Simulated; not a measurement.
The system is CrBr2.

```xyz
3
Lattice="3.9346 0.0000 0.0000 -1.9673 3.4075 0.0000 0.0000 0.0000 6.3473" Properties=species:S:1:pos:R:3 pbc="T T T"
Cr    0.0000    0.0000    0.0000
Br    0.0000    2.2716    1.5995
Br    1.9673    1.1358    4.7478
```

Measurements of this composition are mostly on another form, of space group No. 12.

Base run:

| Quantity | Value |
| --- | --- |
| Program | unnamed code |
| Functional | PBE |
| Potentials or basis | built-in PAW |
| Cutoff | 420 eV (not typed: the program's choice for these potentials) |
| k mesh | 6 × 6 × 3 |
| Occupations | gaussian, width 0.05 eV |
| Spin | collinear spin, ferromagnetic start |
| Starting moments | [3.0, 0.0, 0.0] μB |

Its results: pressure -3.7 GPa; site moments Cr +3.70; Br -0.04 μB; largest force 0.828 eV/Å.

**Question.** After a change of settings the same cell gave: pressure -5.5 GPa; site moments Cr +2.83; Br -0.03 μB; largest force 1.064 eV/Å. Which change was it?
A. spin from collinear spin, ferromagnetic start to collinear spin, random start; moments at the start from [3.0, 0.0, 0.0] to [1.6, 0.0, 0.0]
B. moments at the start from [3.0, 0.0, 0.0] to [4.0, 0.0, 0.0]; fixed moment from none to 4 μB
C. functional from PBE to r2SCAN; cutoff from 420 eV (not typed: the program's choice for these potentials) to 500 eV (not typed: the program's choice for these potentials); fixed moment from none to 3 μB

**Answer.** C.

Caveats: this functional lacks dispersion, which binds the layers, so the pressure and a relaxed spacing across them are unreliable (some runs); the magnetic or orbital state may not be the lowest (some runs); the total moment is fixed, so each spin has its own Fermi level (some runs); the PAW data sets come from PBE, with cores solved anew for the run's functional, which leaves a small shift of forces and pressure (some runs); forces of over 1 eV/Å show positions far from the minimum, so gaps and moduli don't describe the material at rest (some runs); the thresholds are loose for stress (some runs).

Wall-clock times with 3 atoms in the input: PBE single point (3 runs), 2.1 to 2.6 s each; r2SCAN single point, 2 min. They ran on 2 threads of Arm Neoverse V2. Launch command: `dft run input.yaml --threads 2 --pin off --max-ram 5632MiB --backend cpu --events-out ev --progress --plain --runs-dir out`. Each time covers all that its run computed. The hosts were shared, and the program was a development build.
